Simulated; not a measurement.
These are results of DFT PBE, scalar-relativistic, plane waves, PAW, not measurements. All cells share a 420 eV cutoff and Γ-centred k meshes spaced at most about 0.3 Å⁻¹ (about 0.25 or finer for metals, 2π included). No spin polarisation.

Temperature and zero-point effects are left out.

Compare these two cells of Ba2Tl3C, each relaxed at this level.

1.

```
Ba Tl C
1.0
     4.83130    0.00000    0.00000
     0.00000    5.03987    0.00000
     0.00000    0.00000    8.05273
Ba Tl C
2 3 1
Direct
  0.50000 0.00000 0.93534
  0.00000 0.00000 0.49402
  0.00000 0.50000 0.16805
  0.00000 0.50000 0.79454
  0.50000 0.50000 0.40894
  0.50000 0.50000 0.69912
```

2.

```
Ba Tl C
1.0
     3.22887   -3.29735    0.00000
     3.22887    3.29735    0.00000
    -2.52183    0.00000    9.31005
Ba Tl C
2 3 1
Direct
  0.07595 0.07595 0.22415
  0.92405 0.92405 0.77585
  0.50000 0.50000 0.00000
  0.35841 0.35841 0.60512
  0.64159 0.64159 0.39488
  0.00000 0.00000 0.50000
```

Problem. Which form is favoured at zero pressure, and by what margin per atom?

Solution. Cell 2 is lower, by 19 meV/atom. Cell 1 has space group Pmm2 (No. 25), 32.7 Å³/atom and no gap on its mesh; cell 2 has space group C2/m (No. 12), 33.0 Å³/atom and no gap. Counting Ba or Tl atoms around C (for each partner element, those within 1.25 times its shortest distance or 1.15 times the sum of covalent radii, where it is the nearest in units of that sum or under 1.3; a plus sign parts groups by distance over the sum of covalent radii), cell 1 has C 5+4 and cell 2 has C 4. Even the lower one lies +0.29 eV/atom against the reference forms of the elements (uncorrected), so neither is stable at this level. Both come from invented guesses. The lowest form computed isn't among them: it has space group Immm (No. 71), 32.2 Å³/atom and lies 116 meV/atom below the best shown.

The k mesh leaves some 4 meV/atom of noise in the energy of each metallic cell. Spin–orbit coupling, which can matter for Tl, is left out. Cells relaxed within their symmetry can be saddle points. Some structure types and database cells were kept out of the candidates from the start, so a known form may be missing.
